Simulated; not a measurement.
ZrS2, one cell by several methods

```
Zr S
1.0
     0.00000    3.13147    3.13147
     3.13147    0.00000    3.13147
     3.13147    3.13147    0.00000
Zr S
1 2
Cartesian
  0.0000 0.0000 0.0000
  1.5657 1.5657 1.5657
  4.6972 4.6972 4.6972
```

Atoms are numbered in the order listed.

The cell was built from the fluorite type and relaxed in the same program, and has space group Fm-3m; it needn't be a known or the stable phase.

All numbers are computed: DFT, PBE, PAW with the program's default frozen-core files, scalar-relativistic; DFT, PBE, all-electron LAPW, scalar-relativistic.

For PAW: a Γ-centred 12×12×12 k mesh, Fermi–Dirac smearing of 0.05 eV, cutoff 420 eV, no spin polarisation. LAPW targets a basis error of 0.5 meV/atom. The runs share mesh, smearing and spin set-up. Plane-wave (PAW) pressures include the program's estimate of the Pulay term.

Stress and pressure are positive in compression.

Levels count from the Fermi level.

PAW results:

| quantity | PAW |
| --- | --- |
| pressure (GPa) | 0.00 |
| highest filled level at L (eV) | -2.849 |
| lowest empty level at L (eV) | 0.417 |
| highest filled level at X (eV) | -2.169 |
| lowest empty level at X (eV) | 0.010 |
| highest filled level at W (eV) | -0.199 |
| lowest empty level at W (eV) | 0.763 |

(1) What does LAPW (all electrons) give for the same quantities?

Answers

(1) 
```json
{"quantity": "pressure (GPa)", "LAPW": "0.02"}
{"quantity": "highest filled level at L (eV)", "LAPW": "-2.849"}
{"quantity": "lowest empty level at L (eV)", "LAPW": "0.418"}
{"quantity": "highest filled level at X (eV)", "LAPW": "-2.168"}
{"quantity": "lowest empty level at X (eV)", "LAPW": "0.010"}
{"quantity": "highest filled level at W (eV)", "LAPW": "-0.200"}
{"quantity": "lowest empty level at W (eV)", "LAPW": "0.764"}
```

Time and hardware: of two timed runs behind this (inputs of 3 atoms), the shorter took 35 s of wall time and the longer 45 s, on one thread (processor not recorded). Launch command: `dft run input.yaml --threads 1 --pin off --max-ram 3072MiB --backend cpu --events-out ev --progress --plain --runs-dir out`. The program was a development build.
